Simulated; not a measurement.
## Forms of SbS₅: one energy to predict

Level of theory: DFT PBE, scalar-relativistic, plane waves, PAW. Settings: cutoff 420 eV, Γ-centred meshes spaced at most about 0.3 Å⁻¹, and about 0.25 Å⁻¹ or finer for metals (2π included), Gaussian smearing. No spin polarisation.

Temperature and zero-point effects are left out. Rows are sorted by volume; energies count from the lowest form computed. Coordination counts S atoms around Sb (those within 1.25 times the shortest such distance or 1.15 times the sum of covalent radii, 1.27 where that leaves under three; a plus sign parts nearer from farther groups; the shortest distance is added where it exceeds 1.18 times the sum of covalent radii).

```csv
row,form,source,atoms,coordination,V (Å³/atom),gap on mesh (eV),ΔE (meV/atom)
1,F-43m,invented,6,Sb 16 from 3.2 Å,18.1,0,?
2,Cmmm,invented,6,Sb 8+4,19.2,0,277
3,P6/mmm,invented,6,Sb 18 from 3.7 Å,20.0,0,496
4,R-3m,invented,6,Sb 6+2,24.6,0,0
5,F-43m,invented,6,Sb 4,34.4,0,870
```

The cell of row 1:

```
Sb S
1.0
     0.00000    3.78819    3.78819
     3.78819    0.00000    3.78819
     3.78819    3.78819    0.00000
Sb S
1 5
Cartesian
  0.0000 0.0000 0.0000
  1.8941 1.8941 1.8941
  4.6793 4.6793 4.6793
  4.6793 2.8971 2.8971
  2.8971 4.6793 2.8971
  2.8971 2.8971 4.6793
```

Problem. How far above the lowest form does the open row lie?

Solution. 0.71 eV/atom, which puts it above row 3 and below row 5. Counting S atoms around Sb, row 1 has Sb 16 from 3.2 Å and the lowest form (row 4) has Sb 6+2. The lowest form (row 4) holds S–S nets (shortest 2.36 Å); in row 1 the shortest S–S distance is 2.52 Å, near bonding range too.

An observed structure of this formula, if there is one, may be missing.

These runs have no spin–orbit coupling, which can matter for Sb. In R-3m, Cmmm, P6/mmm, F-43m at 18.1 Å³/atom, F-43m at 34.4 Å³/atom an odd number of electrons in the primitive cell allows no gap without spin; a larger cell or a magnetic state could open one. Even the lowest of the cells shown lies +0.25 eV/atom against the elements. Cells relaxed within their symmetry can be saddle points. Some types were kept out of the candidates beforehand, so the set may lack a known form.

At 0.71 eV/atom above the R-3m form, the dense F-43m cell shows that close packing does not pay in so sulfur-rich a composition. Its Sb–S contacts, starting at 3.2 Å, are much too long for normal covalent bonds, while each sulfur in the S₄ tetrahedra has three equal neighbours at 2.52 Å, well beyond a single bond. Sulfur normally completes its octet with two short bonds; spreading its electrons over more contacts probably fills S–S antibonding states and weakens them all. Even the 2.36 Å contacts in the R-3m nets are stretched.

Neither volume nor Sb coordination alone orders the series: the most open cell, with four-coordinate Sb, is the highest, and P6/mmm lies below the dense F-43m form despite its more distant sulfur shell. The arrangement of the sulfur probably matters as much as the surroundings of Sb. Since Sb₂S₃ is a stable compound, decomposition into it and sulfur should be even more favourable than decomposition into the elements.
